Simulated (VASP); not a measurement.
A run of VASP 6.6.1 is set up as follows.

File INCAR:

```
SYSTEM = AlGaN2
PREC = Normal ; ENCUT = 520
EDIFF = 1E-4 ; ISMEAR = 0
SIGMA = 0.15 ; LREAL = .FALSE.
LASPH = .TRUE. ; NELM = 60
ALGO = Fast ; ISIF = 3
LWAVE = .FALSE. ; LCHARG = .FALSE.
GGA = PE ; IBRION = 2
NSW = 24 ; EDIFFG = -0.08
KPAR = 4
```

The input KPOINTS:

```
regular mesh
0
G
  5 5 4
  0 0 0
```

File POSCAR:

```
AlGaN2
1.0
    3.3924428400      0.0000000000      0.0000000000
    0.0000000000      3.3924428400      0.0000000000
    0.0000000000      0.0000000000      4.6132133600
Al Ga N
1 1 2
Direct
    0.5000000000      0.5000000000      0.5000000000
    0.0000000000      0.0000000000      0.0000000000
    0.0000000000      0.0000000000      0.5000000000
    0.5000000000      0.5000000000      0.0000000000
```

Potentials or basis: VASP PAW PBE potentials, release 64 (Al, Ga_d, N).

Run with:

```sh
$ cat potpaw_PBE.64/Al/POTCAR potpaw_PBE.64/Ga_d/POTCAR potpaw_PBE.64/N/POTCAR > POTCAR
$ mpirun -np 4 vasp_std > vasp.out
```

(1) Estimate the relaxed cell.

(2) Estimate the space group after relaxing (to 0.05 Å).

Results:

(1) a = 2.957 Å, b = 2.957 Å, c = 4.175 Å, α = 90.00°, β = 90.00°, γ = 90.00°.

(2) P4/mmm (No. 123).

The PBE cell relaxation behind this (4 atoms in its input) took 15 s of wall time on 4 MPI ranks of Intel Xeon 6975P-C (Granite Rapids). The host was shared with other jobs.
